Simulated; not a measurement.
The calculation used an electronic-structure code, DFT PBE, scalar-relativistic, plane waves, PAW. Each cell gets a short relaxation within its symmetry: 420 eV, a coarse mesh through Γ, smearing of 0.2 eV, at most 16 steps to 0.08 eV/Å and 0.8 GPa. No spin polarisation. Energies are free energies per atom, good to about 0.1 eV/atom between metallic cells, end volumes are rough, and groups of ends are read at 0.1 Å.

Two unrelaxed guesses for Sb3S5:

A.

```xyz
8
Lattice="0.0000 4.6690 4.6690 4.6690 0.0000 4.6690 4.6690 4.6690 0.0000" Properties=species:S:1:pos:R:3 pbc="T T T"
Sb    4.6690    4.6690    4.6690
Sb    7.0036    7.0036    7.0036
Sb    0.0000    0.0000    0.0000
S     1.1080    1.1080    1.1080
S     3.5611    3.5611    1.1080
S     3.5611    1.1080    3.5611
S     1.1080    3.5611    3.5611
S     2.3345    2.3345    2.3345
```

B.

```xyz
8
Lattice="0.0000 4.9150 4.9150 4.9150 0.0000 4.9150 4.9150 4.9150 0.0000" Properties=species:S:1:pos:R:3 pbc="T T T"
Sb    2.4575    2.4575    2.4575
Sb    7.3725    7.3725    7.3725
Sb    0.0000    0.0000    0.0000
S     6.2401    6.2401    6.2401
S     3.5898    3.5898    6.2401
S     3.5898    6.2401    3.5898
S     6.2401    3.5898    3.5898
S     4.9150    4.9150    4.9150
```

Question: Compare their energies before and after the relaxation.

Answer: As given, B is lower by 0.38 eV/atom. Relaxed, both fall into the same structure. A goes from F-43m at 25.4 Å³/atom to F-43m at 36.5 Å³/atom and gains 1.45 eV/atom. B goes from F-43m at 29.7 Å³/atom to F-43m at 37.2 Å³/atom and gains 1.08 eV/atom. The closest pair in A goes from Sb–S at 1.92 Å to S–S at 2.13 Å. The closest pair in B goes from Sb–S at 1.96 Å to S–S at 2.14 Å. At the end, in A: Sb on its first site has 16 S at 4.34–4.56 Å and 4 Sb at 4.56 Å (long contacts); Sb on its second site is surrounded by 12 S at 4.39 Å and 8 Sb at 4.56 Å (long contacts); around S on a site of symmetry 3m lie 1 S at 2.13 Å, 1 Sb at 2.43 Å, 3 S at 3.48 Å, 3 S at 3.96 Å and 6 Sb at 4.34–4.39 Å; 2 more sites not described. The lowest end among all the guesses of this search lies 1.21 eV/atom under the better of the two.

Spin–orbit coupling, which can matter for Sb, is left out.

Of two of the runs behind this (PBE cell relaxation; inputs of 8 atoms), the shorter took 58 s of wall time and the longer 59 s, on one thread of Intel Xeon at 2.5 GHz (Skylake/Cascade Lake). Launch command: `dft run input.yaml --threads 1 --pin off --max-ram 2560MiB --backend cpu --events-out ev --progress --plain --runs-dir out`. The hosts were shared, so the times are rough. The program was a development build.
